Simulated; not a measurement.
Level of theory: DFT PBE, scalar-relativistic, plane waves, PAW. All cells share a 420 eV cutoff and Γ-centred k meshes spaced at most about 0.3 Å⁻¹ (about 0.25 or finer for metals, 2π included). Spin is collinear.

Each guess is relaxed in cell and atoms at zero pressure, on a coarse mesh first where it starts far from rest and then on a converged one. The steps can't lower the symmetry of the start, but it can rise. Energies are static (0 K, no zero-point motion).

Two unrelaxed guesses for AlPdC4N4:

Guess 1.

```yaml
crystal:
  lattice:
    - [5.86011, 0.00000, 0.00000]
    - [0.00000, 5.86011, 0.00000]
    - [0.00000, 0.00000, 5.86011]
  atoms:
    - { symbol: Al, position: [0.00000, 0.00000, 0.00000] }
    - { symbol: Pd, position: [0.50000, 0.50000, 0.50000] }
    - { symbol: C, position: [0.18473, 0.18473, 0.18473] }
    - { symbol: C, position: [0.18473, 0.81527, 0.81527] }
    - { symbol: C, position: [0.81527, 0.18473, 0.81527] }
    - { symbol: C, position: [0.81527, 0.81527, 0.18473] }
    - { symbol: N, position: [0.30000, 0.30000, 0.30000] }
    - { symbol: N, position: [0.30000, 0.70000, 0.70000] }
    - { symbol: N, position: [0.70000, 0.30000, 0.70000] }
    - { symbol: N, position: [0.70000, 0.70000, 0.30000] }
```

Guess 2.

```yaml
crystal:
  lattice:
    - [5.85491, 0.00000, 0.00000]
    - [0.00000, 5.85491, 0.00000]
    - [0.00000, 0.00000, 5.85491]
  atoms:
    - { symbol: Al, position: [0.50000, 0.50000, 0.50000] }
    - { symbol: Pd, position: [0.00000, 0.00000, 0.00000] }
    - { symbol: C, position: [0.19111, 0.19111, 0.19111] }
    - { symbol: C, position: [0.19111, 0.80889, 0.80889] }
    - { symbol: C, position: [0.80889, 0.19111, 0.80889] }
    - { symbol: C, position: [0.80889, 0.80889, 0.19111] }
    - { symbol: N, position: [0.30648, 0.30648, 0.30648] }
    - { symbol: N, position: [0.30648, 0.69352, 0.69352] }
    - { symbol: N, position: [0.69352, 0.30648, 0.69352] }
    - { symbol: N, position: [0.69352, 0.69352, 0.30648] }
```

Problem. Which guess leads to the lower structure, and by how much?

Solution. Guess 2 ends lower, by 214 meV/atom. Guess 1: P-43m at 20.1 Å³/atom → P-43m at 22.6 Å³/atom; Guess 2: P-43m at 20.1 Å³/atom → P-43m at 20.0 Å³/atom. The shortest distance is 1.16 Å (C–N) in the end of guess 1 and 1.18 Å (C–N) in the end of guess 2. End of guess 1. Conventional cell: a = 6.089 Å. Around Al lie 4 C at 1.97 Å; Pd is surrounded by 4 N at 2.14 Å; C has 1 N at 1.16 Å and 1 Al at 1.97 Å; N is surrounded by 1 C at 1.16 Å and 1 Pd at 2.14 Å. End of guess 2. Conventional cell: a = 5.844 Å. Al is surrounded by 4 N at 1.84 Å; Pd has 4 C at 2.04 Å; C has 1 N at 1.18 Å and 1 Pd at 2.04 Å; N has 1 C at 1.18 Å and 1 Al at 1.84 Å.

Ends held by symmetry can be saddle points. Even the lowest of the cells shown lies +0.22 eV/atom against the elements. Another magnetic order may lie lower. Some candidate types were left out of the draw beforehand, so a known form may be missing.
